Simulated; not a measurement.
Computed with DFT PBE, scalar-relativistic, plane waves, PAW. All cells share a 420 eV cutoff and Γ-centred k meshes spaced at most about 0.3 Å⁻¹ (about 0.25 or finer for metals, 2π included). No spin polarisation.

Temperature and zero-point effects are left out.

**Question.** Which of these relaxed structures of La₃Si₂O is the lowest in energy?
A.

Space group R-3m:H (No. 166). a = 6.819 Å, b = 6.819 Å, c = 10.338 Å, α = 90.00°, β = 90.00°, γ = 120.00°
```tsv
atom	site	symmetry	x	y	z
La	9d	.2/m	0.3333	0.1667	0.1667
Si	6c	3m	0.3333	0.6667	0.0573
O	3a	-3m	0.0000	0.0000	0.0000
```

B.

Space group Cmmm (No. 65). a = 7.437 Å, b = 14.650 Å, c = 4.361 Å, α = 90.00°, β = 90.00°, γ = 90.00°
```
atom  site  symmetry       x       y       z
  La    4e     ..2/m  0.2500  0.2500  0.0000
  La    2b       mmm  0.5000  0.0000  0.0000
  Si    4j       m2m  0.0000  0.3348  0.5000
   O    2c       mmm  0.5000  0.0000  0.5000
```

**Answer.** A. The other, B, lies 0.68 eV/atom higher. Counting La or Si atoms around O (for each partner element, those within 1.25 times its shortest distance or 1.15 times the sum of covalent radii, where it is the nearest in units of that sum or under 1.3): A has O 6; B has O 2. A holds Si–Si pairs (shortest 2.26 Å); in B the shortest Si–Si distance is 4.36 Å. Both come from invented guesses.

A magnetic state wasn't ruled out in cells without spin, among them R-3m, Cmmm. Cells relaxed within their symmetry can be saddle points. Some structure types and database cells were kept out of the candidates from the start, so a known form may be missing.
